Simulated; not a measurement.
The calculation used DFT PBE, scalar-relativistic, plane waves, PAW. Several structures of Si₄Ge₂Ir were relaxed, and the powder pattern of one of them was computed from 10° to 70° in 2θ (λ = 1.5406 Å; lines under 1 % are left out).

Cu Kα1 powder pattern (kinematic, no thermal factors).
| 2θ (°) | relative intensity |
| --- | --- |
| 10.90 | 50 |
| 21.46 | 1 |
| 21.91 | 2 |
| 24.13 | 100 |
| 30.54 | 18 |
| 30.86 | 40 |
| 32.51 | 1 |
| 33.13 | 7 |
| 37.90 | 17 |
| 43.73 | 28 |
| 45.20 | 6 |
| 45.67 | 48 |
| 49.43 | 1 |
| 50.08 | 18 |
| 50.56 | 28 |
| 54.48 | 17 |
| 55.08 | 2 |
| 55.94 | 7 |
| 56.73 | 2 |
| 61.37 | 4 |
| 63.56 | 9 |
| 64.71 | 2 |
| 65.81 | 1 |
| 68.63 | 14 |
| 69.03 | 6 |
| 69.52 | 3 |

**Question.** Which structure gives it?
A.

Space group P3m1 (No. 156). a = 3.927 Å, b = 3.927 Å, c = 10.688 Å, α = 90.00°, β = 90.00°, γ = 120.00°
```csv
atom,site,symmetry,x,y,z
Si,1b,3m.,0.3333,0.6667,0.7378
Si,1b,3m.,0.3333,0.6667,0.2774
Si,1a,3m.,0.0000,0.0000,0.5145
Si,1a,3m.,0.0000,0.0000,0.9653
Ge,1c,3m.,0.6667,0.3333,0.3868
Ge,1b,3m.,0.3333,0.6667,0.0513
Ir,1a,3m.,0.0000,0.0000,0.7350
```

B.

Space group P-3m1 (No. 164). a = 4.011 Å, b = 4.011 Å, c = 10.232 Å, α = 90.00°, β = 90.00°, γ = 120.00°
```json
{"atom": "Si", "site": "2d", "symmetry": "3m.", "x": "0.3333", "y": "0.6667", "z": "0.0676"}
{"atom": "Si", "site": "2d", "symmetry": "3m.", "x": "0.3333", "y": "0.6667", "z": "0.3008"}
{"atom": "Ge", "site": "2c", "symmetry": "3m.", "x": "0.0000", "y": "0.0000", "z": "0.3774"}
{"atom": "Ir", "site": "1a", "symmetry": "-3m.", "x": "0.0000", "y": "0.0000", "z": "0.0000"}
```

C.

Space group P4/mmm (No. 123). a = 4.137 Å, b = 4.137 Å, c = 8.106 Å, α = 90.00°, β = 90.00°, γ = 90.00°
```tsv
atom	site	symmetry	x	y	z
Si	4i	2mm.	0.0000	0.5000	0.8282
Ge	2g	4mm	0.0000	0.0000	0.6517
Ir	1c	4/mmm	0.5000	0.5000	0.0000
```

**Answer.** C. Its strongest line, at 2θ = 24.13°, has d = λ/(2 sin θ) = 3.685 Å and is the (1 0 1) reflection of the conventional P4/mmm cell with a = 4.137 Å, c = 8.106 Å. The others have their strongest lines at 27.5° (A); 25.6° (B).

The cells needn't be stable.
